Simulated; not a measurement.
**Si started in the widest void in wurtzite AlN, 97 atoms, charge −1**

All numbers come from an electronic-structure code (PAW, plane waves, no spin–orbit coupling) at the single k point (¼, ¼, ¼) without its symmetry partners. The atoms were relaxed with PBEsol in a fixed cell; other functionals are single points on those atoms unless said otherwise. The valence top and gap of the host come from its small cell on a dense mesh, with the band extrema sought between the mesh points, lined up by the mean potential, PBEsol gap 4.09 eV, HSE06 gap 5.54 eV. The charge correction uses an assumed dielectric constant of 8.5.

Relaxed structure:

```xyz
97
Lattice="9.3414 0.0000 0.0000 0.0000 10.7866 0.0000 0.0000 0.0000 9.9671" Properties=species:S:1:pos:R:3 pbc="T T T"
Al    1.5490    0.9219    2.4786
Al    1.5843    0.8694    7.4732
Al    0.0051    3.5977    2.3932
Al    9.2893    3.5036    7.4051
Al    4.6575    0.9026    2.4969
Al    4.5498    0.8382    7.4746
Al    3.1079    3.6217    2.4849
Al    2.9801    3.5675    7.4551
Al    1.5749    6.3044    2.4981
Al    1.5518    6.2968    7.4427
Al    0.0131    9.0228    2.5118
Al    0.0625    9.1192    7.4541
Al    7.7773    0.9092    2.4840
Al    7.7763    0.9282    7.4339
Al    6.1794    3.5756    2.3564
Al    6.0363    3.3347    7.5204
Al    4.6696    6.2984    2.4817
Al    4.7450    6.2498    7.4604
Al    3.1120    8.9864    2.4931
Al    3.1192    8.9289    7.4660
Al    7.8105    6.3376    2.3617
Al    7.8866    6.8448    7.7486
Al    6.2269    8.9971    2.5197
Al    6.1878    9.1580    7.4924
Al    9.3315    1.8093    4.9765
Al    9.3156    1.8152    9.9188
Al    3.1141    1.8170    4.9532
Al    3.0864    1.8211    0.0077
Al    1.5500    4.4940    4.9370
Al    1.5152    4.5191    9.9267
Al    0.0106    7.2028    4.9597
Al    0.0858    7.2754    0.0577
Al    6.2219    1.8003    4.9781
Al    6.2031    1.7549    9.9522
Al    4.7547    4.5219    4.9956
Al    4.6230    4.5037    9.9163
Al    3.1365    7.1820    4.9810
Al    3.1203    7.1876    9.9499
Al    1.5783    9.9082    4.9699
Al    1.5691    9.9147    0.0053
Al    7.7488    4.3978    4.6568
Al    7.7360    4.5572    9.8660
Al    6.2919    7.0778    5.0131
Al    6.1809    7.2665    0.0284
Al    4.6772    9.8670    4.9726
Al    4.6419    9.9055    0.0233
Al    7.7800    9.8845    4.9793
Al    7.7870    9.9195    0.0064
N     9.3303    1.7950    1.8457
N     0.0641    1.6914    6.8739
N     3.1075    1.8204    1.8991
N     3.0700    1.7963    6.8596
N     1.5521    4.5213    1.8528
N     1.4494    4.4976    6.8445
N     0.0702    7.2492    1.9060
N     0.1059    7.3571    6.8770
N     6.2139    1.7560    1.8546
N     6.1008    1.5989    6.8810
N     4.6356    4.5167    1.8336
N     4.5300    4.3835    6.9012
N     3.1170    7.1990    1.8807
N     3.1474    7.1377    6.8819
N     1.5680    9.9096    1.8987
N     1.6279    9.9006    6.8676
N     7.7668    4.5009    1.8281
N     7.6917    3.6240    6.5062
N     6.2007    7.2240    1.8989
N     6.2017    7.4320    6.9483
N     4.6616    9.8919    1.9136
N     4.5981    9.8836    6.8681
N     7.7898    9.8949    1.9042
N     7.8025    9.9218    6.8829
N     1.5548    0.9111    4.3672
N     1.5493    0.9137    9.3746
N     0.0489    3.5689    4.2652
N     9.2893    3.6250    9.3123
N     4.6581    0.8810    4.3829
N     4.6153    0.8996    9.3760
N     3.1295    3.6217    4.3794
N     3.0522    3.5995    9.3539
N     1.5759    6.3000    4.3938
N     1.5563    6.3114    9.3478
N     0.0149    9.0187    4.3990
N     0.0090    9.0428    9.3620
N     7.7802    0.8992    4.3828
N     7.7703    0.9129    9.3423
N     6.1478    3.5123    4.2033
N     6.1802    3.5551    9.3881
N     4.6658    6.3068    4.3620
N     4.6820    6.3034    9.3645
N     3.1128    8.9787    4.3860
N     3.1064    8.9868    9.3753
N     7.8852    6.3162    4.2184
N     7.8182    6.4517    9.5670
N     6.2403    8.9591    4.4070
N     6.2128    9.0635    9.3965
Si    6.9973    5.2348    6.6403
```

Chemical potentials μ are those of reference phases of the elements at zero temperature by the same functional (the usual solids, diamond for C, grey Sn, and the molecules H2, N2, O2, F2, Cl2, Br2 and S8).

| functional | E(defect) − E(host) − Σ nμ + q·E_VBM (eV) | monopole (eV) | alignment (eV) | formation energy at E_F = VBM (eV) | moment (μB) | wall time, shared host |
| --- | --- | --- | --- | --- | --- | --- |
| PBEsol | 12.71 | 0.24 | -0.12 | 12.83 | 1.0 | 12 s on NVIDIA GB200 (relaxation) |
| HSE06 | 14.33 | 0.24 | -0.11 | 14.46 | 1.0 | 28 s on NVIDIA GB200 |

HSE06 one-electron levels near the gap (the ten most localised at most), from the host's valence top, not corrected for the charge's images:

```
level (eV)  spin  filling  atoms sharing it  element of the atom with most weight
     -0.25    up     1.00              23.4                                     N
     -0.22  down     1.00              24.9                                     N
     -0.21    up     1.00              35.5                                spread
     -0.19  down     1.00              33.6                                spread
      1.54    up     1.00               7.0                                     N
      1.81  down     1.00               7.0                                    Si
      2.74    up     1.00               7.5                                    Si
      2.85  down     1.00               7.6                                    Si
      3.22    up     1.00               6.6                                    Si
      4.94  down     0.00               7.5                                    Si
```

All elements are taken at their own reference at once; growth conditions shift these energies, within the limits that competing phases set.

One k point and a cell of this size can leave errors of several tenths of an eV in such numbers.
